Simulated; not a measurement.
Theory: DFT PBE, scalar-relativistic, plane waves, PAW. Settings: cutoff 420 eV, Γ-centred meshes spaced at most about 0.3 Å⁻¹, and about 0.25 Å⁻¹ or finer for metals (2π included), Gaussian smearing. No spin polarisation.

Temperature and zero-point effects are left out.

Task: Which of these relaxed structures of Cs₃LuO₃ is the lowest in energy?
A.

```cif
data_structure
_symmetry_space_group_name_H-M 'Pm-3m'
_symmetry_Int_Tables_number 221
_cell_length_a 5.5449
_cell_length_b 5.5449
_cell_length_c 5.5449
_cell_angle_alpha 90.000
_cell_angle_beta 90.000
_cell_angle_gamma 90.000
_cell_volume 170.48
loop_
_atom_site_label
_atom_site_type_symbol
_atom_site_symmetry_multiplicity
_atom_site_Wyckoff_symbol
_atom_site_fract_x
_atom_site_fract_y
_atom_site_fract_z
_atom_site_occupancy
Cs1 Cs 3 d 0.00000 0.50000 0.00000 1
Lu1 Lu 1 b 0.50000 0.50000 0.50000 1
O1 O 3 c 0.50000 0.00000 0.50000 1
```

B.

```cif
data_structure
_symmetry_space_group_name_H-M 'Immm'
_symmetry_Int_Tables_number 71
_cell_length_a 4.7158
_cell_length_b 7.6536
_cell_length_c 11.0615
_cell_angle_alpha 90.000
_cell_angle_beta 90.000
_cell_angle_gamma 90.000
_cell_volume 399.24
loop_
_atom_site_label
_atom_site_type_symbol
_atom_site_symmetry_multiplicity
_atom_site_Wyckoff_symbol
_atom_site_fract_x
_atom_site_fract_y
_atom_site_fract_z
_atom_site_occupancy
Cs1 Cs 4 j 0.00000 0.50000 0.76644 1
Cs2 Cs 2 c 0.50000 0.50000 0.00000 1
Lu1 Lu 2 a 0.00000 0.00000 0.00000 1
O1 O 4 g 0.00000 0.27491 0.00000 1
O2 O 2 b 0.50000 0.00000 0.00000 1
```

C.

```cif
data_structure
_symmetry_space_group_name_H-M 'P1'
_symmetry_Int_Tables_number 1
_cell_length_a 3.8707
_cell_length_b 7.0501
_cell_length_c 7.8331
_cell_angle_alpha 115.308
_cell_angle_beta 91.346
_cell_angle_gamma 90.022
_cell_volume 193.18
loop_
_atom_site_label
_atom_site_type_symbol
_atom_site_symmetry_multiplicity
_atom_site_Wyckoff_symbol
_atom_site_fract_x
_atom_site_fract_y
_atom_site_fract_z
_atom_site_occupancy
Cs1 Cs 1 a 0.07098 0.72520 0.46329 1
Cs2 Cs 1 a 0.58418 0.19200 0.39763 1
Cs3 Cs 1 a 0.56444 0.49626 0.98473 1
Lu1 Lu 1 a 0.06698 0.99435 0.98051 1
O1 O 1 a 0.07658 0.30774 0.17059 1
O2 O 1 a 0.07633 0.86233 0.17138 1
O3 O 1 a 0.56051 0.92213 0.83187 1
```

D.

```cif
data_structure
_symmetry_space_group_name_H-M 'P4/mmm'
_symmetry_Int_Tables_number 123
_cell_length_a 4.0796
_cell_length_b 4.0796
_cell_length_c 12.7068
_cell_angle_alpha 90.000
_cell_angle_beta 90.000
_cell_angle_gamma 90.000
_cell_volume 211.48
loop_
_atom_site_label
_atom_site_type_symbol
_atom_site_symmetry_multiplicity
_atom_site_Wyckoff_symbol
_atom_site_fract_x
_atom_site_fract_y
_atom_site_fract_z
_atom_site_occupancy
Cs1 Cs 2 h 0.50000 0.50000 0.24870 1
Cs2 Cs 1 a 0.00000 0.00000 0.00000 1
Lu1 Lu 1 b 0.00000 0.00000 0.50000 1
O1 O 2 g 0.00000 0.00000 0.34084 1
O2 O 1 c 0.50000 0.50000 0.00000 1
```

Result: C. The next of these, B, lies 0.53 eV/atom higher. Forms: C P1; B Immm; D P4/mmm; A Pm-3m. Counting O atoms around Cs and Lu (those within 1.25 times the shortest such distance or 1.15 times the sum of covalent radii; a plus sign parts nearer from farther groups; a slash parts the counts of unlike sites): C has Cs 2+2/4/4+2, Lu 4; B has Cs 3/4, Lu 2+2; D has Cs 4/5, Lu 2; A has Cs 4, Lu 6. Origin: A, B and D, invented; C, invented, then shaken at random and relaxed again.

Cells relaxed within their symmetry can be saddle points. Some candidate types were left out of the draw beforehand, so a known form may be missing.
